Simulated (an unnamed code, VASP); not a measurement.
# Co: VASP beside the unnamed code

```
CELL_PARAMETERS angstrom
0.00000 2.42935 2.42935
2.42935 0.00000 2.42935
2.42935 2.42935 0.00000
ATOMIC_POSITIONS crystal
Co 0.12500 0.12500 0.12500
Co 0.87500 0.87500 0.87500
```

Alike in both runs: task single point; functional PBE; k mesh 12 × 12 × 12; occupations fermi-dirac, width 0.1 eV; no spin polarisation.

```csv
,VASP,unnamed code
version,VASP 6.6.1,unnamed code
potentials or method,"VASP PAW PBE potentials, release 64 (Co)","plane waves (420 eV) with PAW, scalar-relativistic"
plane-wave cutoff (eV),520,420
valence electrons in the cell,18,34
```

```csv
,VASP,unnamed code,unnamed code less VASP
pressure (GPa),4.5,5.8,+1.34
```

The two sets of potentials don't hold the same shells in valence.

Caveats: the run has no spin polarisation. Spin polarisation is off, so any magnetic state and its effect on volume and gap are missing.

Run times:

- unnamed code: 3.7 s of wall time on 1 thread of an Intel Xeon Platinum 8259CL (Skylake/Cascade Lake), started by `dft run input.yaml --threads 1 --pin off --max-ram 3584MiB --backend cpu --events-out ev --progress --plain --runs-dir out`.

Each time is that of a single run on a shared host, so it is rough. A run may also have computed things that aren't shown. The unnamed code was a development build. These times show the scale of the cost.
